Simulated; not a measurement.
**NiSb, settings compared**

The input file (plane waves):

```yaml
crystal:
  lattice:
    - [0.0, 2.71263083, 2.71263083]
    - [2.71263083, 0.0, 2.71263083]
    - [2.71263083, 2.71263083, 0.0]
  atoms:
    - { symbol: Ni, position: [0.0, 0.0, 0.0] }
    - { symbol: Sb, position: [0.5, 0.5, 0.5] }
kpoints:
  mp_grid: { grid: [6, 6, 6], shift: [0, 0, 0] }
magnetization:
  spin_polarized: true
scf:
  occupations: { method: fermi_dirac }
hamiltonian:
  pseudopotentials: { kind: paw }
  xc: r2scan
basis:
  ecutwfc: 500
output:
  forces: true
  stress: true
  eigenvalues: true
```

Launch command:

```bash
dft run input.yaml --threads 1 --pin off --max-ram 2560MiB --backend cpu --events-out ev --progress --plain --runs-dir out
```

Origin of the cell: a known structure type with other elements, at an estimated volume, so it need not be a known compound.

The smearing width isn't typed, so it takes its default of 0.1 eV.

Output of this run (shortened):

```
band count auto-derived: 22 (N_el = 33.0; filled up to band 17; 21 by the electrons, moments and atoms)
Pseudopotentials: kind: paw
Pseudopotential: Ni, paw, valence charge 18, recommended cutoff 500 eV (meta_gga), Ni.paw
Pseudopotential: Sb, paw, valence charge 15, recommended cutoff 500 eV (meta_gga), Sb.paw
Functional definition: r2SCAN
  exchange = r2scan_x(k0 = k0, k1 = k1, a1 = a1)
  correlation = r2scan_c
Crystal: 2 atoms, lattice volume = 39.921 Å³
Basis set: ecut = 500 eV, 965 PW (Γ), exchange–correlation on 120×120×120 points (64 copies of the dense FFT grid, shifted against one another)
Bands: 22, of which v1, the nominal top of the filled ones, is band 17 counted from 1 (16 counted from 0)
Symmetry: 48 space group operations
[… 8 lines left out …]
Initial density: superposition of atomic densities (chi_scale 0.1, normalization cell, long waves kept (reshape's long-wave potential 0.00 eV rms))
Functional: x = r2scan, c = r2scan; τ floored in thin density (d = 2e-4 eV/Å³)
SCF iter   1: F=—  HF=-12347.010708 eV  Δρ=1.21e-1  dr2=1.97e1  dr2_τ=3.02e-2  dr2_m=0.00e0  M=0.000 μB ∫|m|=0.000 μB
SCF iter   2: F=—  HF=-12342.887430 eV  Δρ=1.25e-1  dr2=1.27e0  dr2_τ=3.34e-2  dr2_m=2.65e0  M=2.043 μB ∫|m|=2.043 μB  defer=8
SCF iter   3: F=—  HF=-12344.185062 eV  Δρ=6.48e-2  dr2=5.57e-1  dr2_τ=2.03e-2  dr2_m=5.80e-1  M=0.741 μB ∫|m|=0.749 μB  defer=1
SCF iter   4: F=—  HF=-12344.114109 eV  Δρ=6.17e-2  dr2=1.20e0  dr2_τ=4.27e-3  dr2_m=6.28e-1  M=0.568 μB ∫|m|=0.568 μB  defer=6
SCF iter   5: F=—  HF=-12344.101997 eV  Δρ=3.66e-2  dr2=1.99e-1  dr2_τ=1.01e-3  dr2_m=1.63e-1  M=0.556 μB ∫|m|=0.558 μB  defer=7
[… 10 lines left out …]
SCF iter  16: F=—  HF=-12344.182467 eV  Δρ=3.33e-5  dr2=5.30e-7  dr2_τ=9.79e-10  dr2_m=9.10e-8  M=0.068 μB ∫|m|=0.070 μB  defer=6
SCF iter  17: F=-12344.182467 eV  HF=-12344.182467 eV  Δρ=8.24e-6  dr2=3.76e-8  dr2_τ=1.04e-10  dr2_m=3.86e-9  M=0.060 μB ∫|m|=0.061 μB
SCF iter  18: F=-12344.182467 eV  HF=-12344.182467 eV  Δρ=3.27e-6  dr2=5.31e-9  dr2_τ=1.16e-11  dr2_m=5.44e-10  M=0.058 μB ∫|m|=0.059 μB
SCF iter  19: F=-12344.182467 eV  HF=-12344.182467 eV  Δρ=9.88e-7  dr2=1.93e-10  dr2_τ=1.75e-12  dr2_m=1.17e-10  M=0.057 μB ∫|m|=0.058 μB
SCF iter  20: F=-12344.182467 eV  HF=-12344.182467 eV  Δρ=5.25e-7  dr2=3.07e-10  dr2_τ=3.27e-13  dr2_m=4.26e-12  M=0.055 μB ∫|m|=0.056 μB
SCF 1 converged in 20 iterations: F = -12344.182467 eV  dr2 = 3.07e-10
SCF converged after 20 iterations
Magnetization: 0.0552 μB (16.5276 up, 16.4724 down)
Absolute magnetization: 0.0562 μB (∫|ρ↑−ρ↓|, with the PAW one-centre terms)
Spin contamination: 0.0004 ħ² per cell (⟨S²⟩ above its minimum at these occupations)
Per-site moments (μB) at R_I (Å): [(0.052243, 1.118960), (0.000682, 1.118960)]
Free energy (F): -12344.182467 eV
Harris-Foulkes:  -12344.182467 eV  (|F-HF|=2.82e-10)
Internal energy: -12344.118811 eV  (E = F + TS)
E sigma→0 (E₀):  -12344.150639 eV
Entropy (-TS):   -0.063656 eV (-31.828 meV/atom)
Fermi energy:    12.096101 eV
--- Per-component energies (eV) ---
  E_band       = -547.106132
  E_kinetic    = 488.779418
  E_local      = -5767.077540  (includes V_loc(G=0)·N_el)
  E_nonlocal   = 1012.299453
  E_hartree    = 2501.678635
  E_xc         = -203.834249
  E_vxc        = -216.307102  (∫ρ·V_xc dr)
  E_paw        = -6254.825954  (= ΣΔE_a)
  E_vpaw       = -1083.473935  (= ΣTr[D̂ρ^β])
  E_aug_tail   = 0.000227  (compensation charges beyond the density's cutoff)
  E_vtau       = 15.317650  (kinetic-family band-sum trace: ∫τ·v_τ [+ j·A + Jᵃ·Aᵃ] dr)
  E_ewald      = -4121.344771
  E_core_change = 0.205968  (= ΣΔE_core)
  E_smearing   = -0.063656  (= −TS)
  Σ components = -12344.182467   (vs F -12344.182467, Δ=0.00e0)
--- Forces (eV/Å), atoms counted from 1 ---
  atom   1  Ni    -0.000000     0.000000    -0.000000
  atom   2  Sb     0.000000    -0.000000    -0.000000
  max |Σ_I F_I| component: 0.0 eV/Å
--- Stress (GPa, compression-positive) ---
       -9.378280      -0.000000      -0.000000
       -0.000000      -9.378280      -0.000000
       -0.000000      -0.000000      -9.378280
  P = ⅓ Tr σ = -9.3783 GPa (-93.783 kbar)
```

The same input was run again with these changes:

1. `hamiltonian.dispersion` default → d3bjatm; `kpoints.mp_grid.grid` [6, 6, 6] → [5, 5, 5]
2. `hamiltonian.xc` r2scan → lda; `scf.n_extra_bands` default → 1
3. `kpoints.mp_grid.grid` [6, 6, 6] → [5, 5, 5]; `scf.lower_state_search` default → full
4. `scf.algorithm` default → direct_min

```
 run        end  SCF iterations  P (GPa)  max force component (eV/Å)  moment (μB)  ΔE(σ→0) (meV/atom)
base  converged              20    -9.38                       0.000         0.06                   0
   1  converged              18   -10.68                       0.000         0.14                   –
   2  converged              15   -14.08                       0.000         0.00                   –
   3  converged              33    -9.46                       0.000         0.00               -2.79
   4  converged               8    -9.38                       0.000         0.00                0.10
```

Energies are compared only where functional, datasets, charge and starting cell are the same.

Not properties of the system: run 1 (too coarse or loose: `kpoints.mp_grid.grid` = [5, 5, 5]).

Caveats of the base run: no spin-orbit coupling, though heavy elements are present; spin is on but no moment was typed; the k mesh is coarse if the cell is a metal.

Run 2: no moments, though an odd count or open d shells may carry them.
Run 3: no moments, though an odd count or open d shells may carry them; the electronic state may be unstable.
Run 4: no moments, though an odd count or open d shells may carry them.

Time of the base run: 8.6 s on 1 thread of Arm Neoverse V2, with other jobs on the host, peak memory 0.43 GiB, from the program's own first density.
